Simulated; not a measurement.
# InSb: a single-point run

Aim: a sound single-point run of InSb. The structure is shown as the input types it. The cell is built on a prototype (CsCl type) and needn't be the phase found in nature.

Method: density functional or hybrid calculation with the settings of its input, plane waves.

7 further runs of the same task are left out: 5 for a known fault of the program, 2 that didn't finish.

### Step 1. The starting structure

It takes space group Pm-3m (No. 221, cubic). Conventional cell: a = 3.769 Å, b = 3.769 Å, c = 3.769 Å, α = 90.00°, β = 90.00°, γ = 90.00°. In (site symmetry m-3m) has 8 Sb at 3.26 Å as nearest neighbours. Sb (site symmetry m-3m) is surrounded by 8 In at 3.26 Å.

Structure file:

```
CELL_PARAMETERS angstrom
3.76898 0.00000 0.00000
0.00000 3.76898 0.00000
0.00000 0.00000 3.76898
ATOMIC_POSITIONS crystal
In 0.00000 0.00000 0.00000
Sb 0.50000 0.50000 0.50000
```

### Step 2. The calculation

Contents of input.yaml:

```yaml
crystal:
  lattice:
    - [3.7689762345, 0.0, 0.0]
    - [0.0, 3.7689762345, 0.0]
    - [0.0, 0.0, 3.7689762345]
  atoms:
    - { symbol: In, position: [0.0, 0.0, 0.0] }
    - { symbol: Sb, position: [0.5, 0.5, 0.5] }
kpoints:
  mp_grid: { grid: [4, 4, 4] }
hamiltonian:
  xc:
    exchange: pbe
    correlation: pbe
    exx: { coeff: 1.5, omega: 0.2078 }
scf:
  occupations: { method: fermi_dirac, width: 0.02 }
  n_extra_bands: 4
output:
  forces: true
  stress: true
  eigenvalues: true
```

The run is started by

```sh
$ dft run input.yaml --threads 4 --pin off --max-ram 3686MiB --backend cpu --events-out ev --progress --plain --runs-dir out
```

What it wrote:

```text
Error: invalid value for `hamiltonian.xc.exx.coeff`: must be finite and in (0, 1]; got 1.5
```

Wall time 0.03 s (4 threads of Arm Neoverse N1, shared host); peak memory 0.05 GiB.

### Step 3. Diagnosis

The program refused the input before any cycle. Its message: «invalid value for `hamiltonian.xc.exx.coeff`: must be finite and in (0, 1]; got 1.5»

The program checks this value's range before starting, and it fails the check.

The cure: set an allowed value.

### Step 4. What came out

```
quantity               value
  ending             refused
   cause  value out of range
```

In words: Nothing from this run should be quoted.
